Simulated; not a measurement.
An input:

```yaml
crystal:
  lattice:
    - [0.0, 1.9987514222, 1.9987514222]
    - [1.9987514222, 0.0, 1.9987514222]
    - [1.9987514222, 1.9987514222, 0.0]
  atoms:
    - { symbol: V, position: [0.0, 0.0, 0.0] }
hamiltonian:
  xc: rpbe
  pseudopotentials:
    kind: paw
    paw:
      V: "pseudopotentials/V.paw"
basis:
  ecutwfc: 420
  fft_grid_basis: typed
kpoints:
  mp_grid: { grid: [23, 23, 23], shift: [0, 0, 0] }
magnetization:
  spin_polarized: false
scf:
  occupations: { method: fermi_dirac, width: 0.1 }
output:
  stress: true
```

Terminal output

```
Engine: dft, aarch64-unknown-linux-gnu
Pseudopotentials: kind: paw
Pseudopotential: V, paw, valence charge 13, recommended cutoff 420 eV (normal) 
Functional definition: RPBE
  parameter kappa = 0.804
  parameter beta = 0.06672455060314922
  exchange = rpbe_x(kappa = kappa, mu = beta*pi^2/3)
  correlation = pbe_c(beta = beta)
Crystal: 1 atoms, lattice volume = 15.970 Å³
Basis set: ecut = 420 eV, 331 PW (Γ)
Bands: 11, of which v1, the nominal top of the filled ones, is band 7 counted from 1 (6 counted from 0)
Symmetry: 48 space group operations
Space group: Fm-3m (ITA 225), of the structure as read, at distance tolerance 2.5e-5 Å
k-points: 364 of 12167
Non-local potential: V, projectors of the file, l = 0: 3, l = 1: 2, l = 2: 3, l = 3: 1
PAW form: soft (Blöchl's): semilocal exchange-correlation on the pseudo side does not see the compensation charge
PAW frozen core: V, regenerated for the run's functional, and the local potential with it (the file was generated under x = pbe(κ = 0.804, μ = 0.2195149727645171), c = pbe(β = 0.06672455060314922))
PAW one-centre angular grid: V, 590 points (default); XC on 64 Gauss nodes
Initial density: superposition of atomic densities (neutral atoms: chi_scale 0, normalization atom), corrected by the library's trained network
Initial wavefunctions: pseudopotential atomic-orbital guess
Functional: x = rpbe, c = pbe(β = 0.06672455060314922)
SCF iter   1: F=—  HF=-2916.535927 eV  |F-HF|=—  |Δ(HF+E_count)|=         —  Δρ=3.31e-3  dr2=1.62e-3  ethr=1.77e-3  ⟨swp⟩=4.0  Hψ=19784  notcnv=0
SCF iter   2: F=—  HF=-2916.535695 eV  |F-HF|=—  |Δ(HF+E_count)|=   2.32e-4  Δρ=1.35e-3  dr2=2.22e-4  ethr=1.25e-5  ⟨swp⟩=1.0  Hψ=6916  notcnv=0
SCF iter   3: F=—  HF=-2916.535743 eV  |F-HF|=—  |Δ(HF+E_count)|=   4.79e-5  Δρ=1.95e-4  dr2=3.14e-6  ethr=1.71e-6  ⟨swp⟩=1.9  Hψ=4486  notcnv=0
SCF iter   4: F=—  HF=-2916.535741 eV  |F-HF|=—  |Δ(HF+E_count)|=   2.03e-6  Δρ=2.35e-5  dr2=2.53e-8  ethr=2.41e-8  ⟨swp⟩=2.6  Hψ=5737  notcnv=0
iter 5 did not close the SCF: its close was put off for the readings that it lacked (scf_convergence_deferred on its scf_iter line)
SCF iter   5: F=-2916.535741 eV  HF=-2916.535741 eV  |F-HF|=2.52e-10  |Δ(HF+E_count)|=   3.31e-8  Δρ=1.92e-6  dr2=4.08e-10  ethr=1.94e-10  ⟨swp⟩=2.3  Hψ=5887  notcnv=0
SCF iter   6: F=-2916.535741 eV  HF=-2916.535741 eV  |F-HF|=0.00e0  |Δ(HF+E_count)|=  7.59e-11  Δρ=7.86e-8  dr2=2.17e-13  ethr=3.14e-12  ⟨swp⟩=1.0  Hψ=11767  notcnv=0
SCF 1 converged in 6 iterations: F = -2916.535741 eV  dr2 = 2.17e-13
SCF converged after 6 iterations
Free energy (F): -2916.535741 eV
Harris-Foulkes:  -2916.535741 eV  (|F-HF|=0.00e0)
Internal energy: -2916.468973 eV  (E = F + TS)
E sigma→0 (E₀):  -2916.502357 eV
Entropy (-TS):   -0.066768 eV (-66.768 meV/atom)
Fermi energy:    13.868637 eV
--- Per-component energies (eV) ---
  E_band       = -184.290040
  E_kinetic    = 331.979032
  E_local      = -1010.611377  (includes V_loc(G=0)·N_el)
  E_nonlocal   = -47.214654
  E_hartree    = 450.295068
  E_xc         = -129.221265
  E_vxc        = -163.342032  (∫ρ·V_xc dr)
  E_paw        = -1116.092299  (= ΣΔE_a)
  E_vpaw       = -195.691437  (= ΣTr[D̂ρ^β])
  E_aug_tail   = 0.000307  (compensation charges beyond the density's cutoff)
  E_ewald      = -1395.551933
  E_core_change = -0.051851  (= ΣΔE_core)
  E_smearing   = -0.066768  (= −TS)
  E_closure    = -0.000000  (closes the sum)
  Σ components = -2916.535741   (vs F -2916.535741, Δ=0.00e0)
--- Stress (GPa, compression-positive) ---
      -14.935624      -0.000000      -0.000000
        0.000000     -14.935624       0.000000
       -0.000000       0.000000     -14.935624
  P = ⅓ Tr σ = -14.9356 GPa (-149.356 kbar)
```

The RPBE equation of state behind this needed 2 s on 2 threads (processor not recorded). The program was a development build.
